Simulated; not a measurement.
## Sr$_{2}$Ga$_{2}$O$_{5}$ (P4/mmm) at 2 levels of theory

One geometry, relaxed with PBE; plane waves with PAW potentials, scalar-relativistic. No spin polarisation. Gaps are the least over mesh and band path; pressure is positive in compression.

```
CELL_PARAMETERS angstrom
3.90040 0.00000 0.00000
0.00000 3.90040 0.00000
0.00000 0.00000 7.82671
ATOMIC_POSITIONS crystal
Sr 0.00000 0.00000 0.00000
Sr 0.00000 0.00000 0.50000
Ga 0.50000 0.50000 0.25970
Ga 0.50000 0.50000 0.74030
O 0.50000 0.00000 0.21746
O 0.50000 0.00000 0.78254
O 0.50000 0.50000 0.50000
O 0.00000 0.50000 0.21746
O 0.00000 0.50000 0.78254
```

| level | cutoff (eV) | k mesh | gap (eV) | pressure (GPa) |
| --- | --- | --- | --- | --- |
| PBE | 420 | 10×10×6 | 0.36 | 0.0 |

Task: What comes out on the same cell with PBEsol?

Result:
```tsv
level	cutoff (eV)	k mesh	gap (eV)	pressure (GPa)
PBEsol	420	10×10×6	0.28	-5.3
```

The cell was found from a structure generator's guess, not taken from experiment.

Time and hardware: 3 of the runs behind this (inputs of 9 atoms) needed 75 s to 2.7 min of wall time each, on one thread of Intel Xeon Platinum 8488C (Sapphire Rapids). The hosts were shared with other jobs. The program was a development build.
